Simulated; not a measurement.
Input and command of a plane-wave DFT calculation:

```yaml
crystal:
  lattice:
    - [6.7000825175, 0.0, 0.0]
    - [-3.3500412588, 5.8024416676, 0.0]
    - [0.0, 0.0, 4.6332927258]
  atoms:
    - { symbol: "Y", position: [0.6666666667, 0.3333333333, 0.25] }
    - { symbol: "Y", position: [0.6666666667, 0.3333333333, 0.75] }
    - { symbol: Al, position: [0.491960195, 0.5, 0.25] }
    - { symbol: Al, position: [0.008039805, 0.508039805, 0.25] }
    - { symbol: Al, position: [0.5, 0.991960195, 0.25] }
    - { symbol: Al, position: [0.008039805, 0.5, 0.75] }
    - { symbol: Al, position: [0.5, 0.508039805, 0.75] }
    - { symbol: Al, position: [0.491960195, 0.991960195, 0.75] }
basis:
  ecutwfc: 420
kpoints:
  mp_grid: { grid: [3, 3, 4] }
hamiltonian:
  xc: pbe
scf:
  occupations: { method: gaussian, width: 0.1 }
  lower_state_search: "off"
output:
  forces: true
  stress: true
  eigenvalues: true
relax:
  adjacent_minimum: "off"
  f_tol: 0.04
  max_steps: 70
  cell: { stress_tol: 0.4 }
```

```bash
dft run input.yaml --threads 1 --pin off --max-ram 2560MiB --backend cpu --events-out ev --progress --plain --runs-dir out
```

Processor: Arm Neoverse V1, 1 thread, on a host shared with other jobs.

Q: Estimate time, memory and problem size.

A: About 100 s on 1 thread of Arm Neoverse V1, with other jobs on the host, peak memory 0.37 GiB. It solves 28 bands at 9 k points (the mesh reduced by the symmetry that the task leaves, which can be less than the crystal's) with about 3439 plane waves (on the last cell), in 126 SCF iterations over 19 ionic steps.
